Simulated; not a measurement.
All numbers below come from DFT PBE, scalar-relativistic, plane waves, PAW. Settings: cutoff 420 eV, Γ-centred meshes spaced at most about 0.3 Å⁻¹, and about 0.25 Å⁻¹ or finer for metals (2π included), Gaussian smearing. No spin polarisation.

All energies are static (0 K, no zero-point motion).

Compare these two cells of Sc₃SiF, each relaxed at this level.

1.

```cif
data_structure
_symmetry_space_group_name_H-M 'Pm-3m'
_symmetry_Int_Tables_number 221
_cell_length_a 4.3881
_cell_length_b 4.3881
_cell_length_c 4.3881
_cell_angle_alpha 90.000
_cell_angle_beta 90.000
_cell_angle_gamma 90.000
_cell_volume 84.50
loop_
_atom_site_label
_atom_site_type_symbol
_atom_site_symmetry_multiplicity
_atom_site_Wyckoff_symbol
_atom_site_fract_x
_atom_site_fract_y
_atom_site_fract_z
_atom_site_occupancy
Sc1 Sc 3 c 0.50000 0.50000 0.00000 1
Si1 Si 1 a 0.00000 0.00000 0.00000 1
F1 F 1 b 0.50000 0.50000 0.50000 1
```

2.

```cif
data_structure
_symmetry_space_group_name_H-M 'P-6m2'
_symmetry_Int_Tables_number 187
_cell_length_a 3.5175
_cell_length_b 3.5175
_cell_length_c 10.0705
_cell_angle_alpha 90.000
_cell_angle_beta 90.000
_cell_angle_gamma 120.000
_cell_volume 107.91
loop_
_atom_site_label
_atom_site_type_symbol
_atom_site_symmetry_multiplicity
_atom_site_Wyckoff_symbol
_atom_site_fract_x
_atom_site_fract_y
_atom_site_fract_z
_atom_site_occupancy
Sc1 Sc 2 g 0.00000 0.00000 0.81302 1
Sc2 Sc 1 f 0.66667 0.33333 0.50000 1
Si1 Si 1 e 0.66667 0.33333 0.00000 1
F1 F 1 d 0.33333 0.66667 0.50000 1
```

Question: Which is lower in energy, and by how much?

Answer: Cell 1 is lower, by 147 meV/atom. Cell 1 has the antiperovskite type, space group Pm-3m (No. 221), 16.9 Å³/atom and no gap on its mesh; cell 2 has space group P-6m2 (No. 187), 21.6 Å³/atom and no gap. Counting Sc or Si atoms around F (for each partner element, those within 1.25 times its shortest distance or 1.15 times the sum of covalent radii, where it is the nearest in units of that sum or under 1.3), cell 1 has F 6 and cell 2 has F 3. The denser one is the lower, and pressure would at first widen the difference. Both come from invented guesses. Shaken at random and relaxed again, cell 1 falls into a cell with space group P4mm (No. 99), 6 meV/atom lower, so it is a saddle point or a shallow minimum. The lowest form computed isn't among them: it has space group P6_3/mmc (No. 194), 16.6 Å³/atom and lies 184 meV/atom below the best shown.

Cells without such a test can be saddle points. Some structure types and database cells were kept out of the candidates from the start, so a known form may be missing.
